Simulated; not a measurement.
Ga4SbAs3, ordered on the zincblende lattice (P-4m2) with 8 atoms a cell at its r2SCAN geometry, run at 2 levels of theory. No spin polarisation. The prototype was imposed, so other structures may be more stable.

The r2SCAN input:
```yaml
crystal:
  lattice:
    - [4.0964439607, 0.0, 0.0]
    - [0.0, 4.0964439607, 0.0]
    - [0.0, 0.0, 11.5381501036]
  atoms:
    - { symbol: As, position: [0.0, 0.0, 0.2407500745] }
    - { symbol: Ga, position: [0.0, 0.5, 0.1202596113] }
    - { symbol: As, position: [0.5, 0.5, 0.0] }
    - { symbol: Ga, position: [0.5, 0.0, 0.8797403887] }
    - { symbol: As, position: [0.0, 0.0, 0.7592499255] }
    - { symbol: Ga, position: [0.0, 0.5, 0.6387057181] }
    - { symbol: Sb, position: [0.5, 0.5, 0.5] }
    - { symbol: Ga, position: [0.5, 0.0, 0.3612942819] }
kpoints:
  mp_grid: { grid: [6, 6, 2] }
  band_path:
    path:
      - [0.0, 0.0, 0.0]
      - [0.0, 0.5, 0.0]
      - [0.5, 0.5, 0.0]
      - [0.0, 0.0, 0.5]
      - [0.0, 0.5, 0.5]
      - [0.5, 0.5, 0.5]
    npoints: 1
hamiltonian:
  xc: r2scan
scf:
  occupations: { method: fermi_dirac, width: 0.02 }
  n_extra_bands: 6
output:
  forces: true
  stress: true
  eigenvalues: true
```

Main results, then, where recorded, the levels near the gap in eV from the Fermi energy (columns number the bands from 0), one row a point of the path (Γ, X, M, Z, R, A):
```
Crystal: 8 atoms, lattice volume = 193.620 Å³
Symmetry: 8 space group operations
Space group: P-4m2 (ITA 115)
```
```
Basis set: ecut = 500 eV, 4963 PW (Γ)
k-points: 20 of 72
SCF converged after 8 iterations
Free energy (F): -36256.905344 eV
Fermi energy:    8.131862 eV
--- Forces (eV/Å), atoms counted from 1 ---
  atom   1  As      0.00000      0.00000    -0.00026
  atom   2  Ga      0.00000      0.00000      0.00010
  atom   3  As      0.00000      0.00000      0.00000
  atom   4  Ga      0.00000      0.00000    -0.00010
  atom   5  As      0.00000      0.00000      0.00026
  atom   6  Ga      0.00000      0.00000      0.00060
  atom   7  Sb      0.00000      0.00000      0.00000
  atom   8  Ga      0.00000      0.00000    -0.00060
--- Stress (GPa, compression-positive) ---
       -0.026550       0.000000       0.000000
        0.000000      -0.026550       0.000000
        0.000000       0.000000       0.026358
  P = ⅓ Tr σ = -0.0089 GPa (-0.089 kbar)
```
```tsv
band_51	band_52	band_53	band_54	band_55	band_56	band_57	band_58
-1.889	-1.889	-0.394	-0.276	-0.276	0.261	1.202	1.284
-1.905	-1.861	-1.576	-1.530	-0.788	0.520	0.910	2.185
-3.733	-3.199	-3.094	-3.094	-2.959	1.264	1.346	1.346
-2.248	-1.307	-1.307	-0.699	-0.699	1.078	1.127	1.848
-2.660	-1.910	-1.904	-1.881	-0.791	1.521	1.632	1.710
-3.526	-3.488	-3.488	-3.438	-3.245	2.297	2.297	2.320
```

With r2SCAN the gap is 0.54 eV and direct, at Γ.

HSE06. Against the first input these blocks differ (the band path and keys that only write files left aside):
```yaml
kpoints:
  mp_grid: { grid: [4, 4, 2] }
hamiltonian:
  xc: hse06
```

```
Basis set: ecut = 420 eV, 3791 PW (Γ)
k-points: 12 of 32
Exchange kernel: α = 0.2500, screened, ω = 0.2079 Å⁻¹, Wigner–Seitz truncation, v(0) = 1040.0787 eV·Å³, q-mesh 4×4×2
hybrid outer 1: dexx = +4.731e-2 eV, tail = 2.80e-4 eV
hybrid outer 2: dexx = +7.040e-6 eV, tail = 1.55e-7 eV, Δε = 3.08e-3 eV, ΔF = 2.88e-3 eV/Å
hybrid outer 3: dexx = +5.804e-9 eV, tail = 1.35e-9 eV, Δε = 7.61e-5 eV, ΔF = 1.83e-4 eV/Å
hybrid SCF converged: 3 outer / 19 inner (+10 warm-up)
Free energy (F): -36197.081553 eV
Fermi energy:    8.171190 eV
--- Forces (eV/Å), atoms counted from 1 ---
  atom   1  As      0.00000      0.00000      0.00289
  atom   2  Ga      0.00000      0.00000      0.00374
  atom   3  As      0.00000      0.00000      0.00000
  atom   4  Ga      0.00000      0.00000    -0.00374
  atom   5  As      0.00000      0.00000    -0.00289
  atom   6  Ga      0.00000      0.00000    -0.01840
  atom   7  Sb      0.00000      0.00000      0.00000
  atom   8  Ga      0.00000      0.00000      0.01840
--- Stress (GPa, compression-positive) ---
        0.761080       0.000000       0.000000
        0.000000       0.761080       0.000000
        0.000000       0.000000       0.073357
  P = ⅓ Tr σ = 0.5318 GPa (5.318 kbar)
```
```tsv
band_51	band_52	band_53	band_54	band_55	band_56	band_57	band_58
-2.151	-2.151	-0.569	-0.472	-0.472	0.458	1.384	1.412
-2.170	-2.117	-1.806	-1.751	-1.006	0.702	1.097	2.445
-4.085	-3.525	-3.403	-3.403	-3.255	1.357	1.477	1.505
-2.464	-1.533	-1.533	-0.905	-0.905	1.245	1.266	2.076
-2.940	-2.171	-2.168	-2.136	-1.009	1.747	1.849	1.934
-3.873	-3.820	-3.820	-3.773	-3.546	2.459	2.505	2.505
```

HSE06 gives a direct gap of 0.93 eV at Γ. With the atoms held, the mean pressure is +0.5 GPa (compression positive). (The program warns that its thresholds are loose for a hybrid's stress.)

Small level splittings and stresses of the hybrids carry the error of their coarser meshes.

Totals of different functionals can't be compared.

Spin-orbit coupling is left out, which matters wherever the heavy atoms make up the band edges.

Run times: 5 timed runs behind this (inputs of 8 atoms) needed 16 s to 2.9 min of wall time each (median 34 s), on 4 threads of Arm Neoverse V1. For example: r2SCAN single point, 16 s; r2SCAN relaxation, 58 s; HSE06 single point, 2.9 min. Launch command: `dft run input.yaml --threads 4 --pin off --max-ram 6451MiB --backend cpu --events-out ev --progress --plain --runs-dir out`. The times give a sense of scale, and aren't a controlled comparison. The hosts were shared, so the times are rough. The program was a development build.
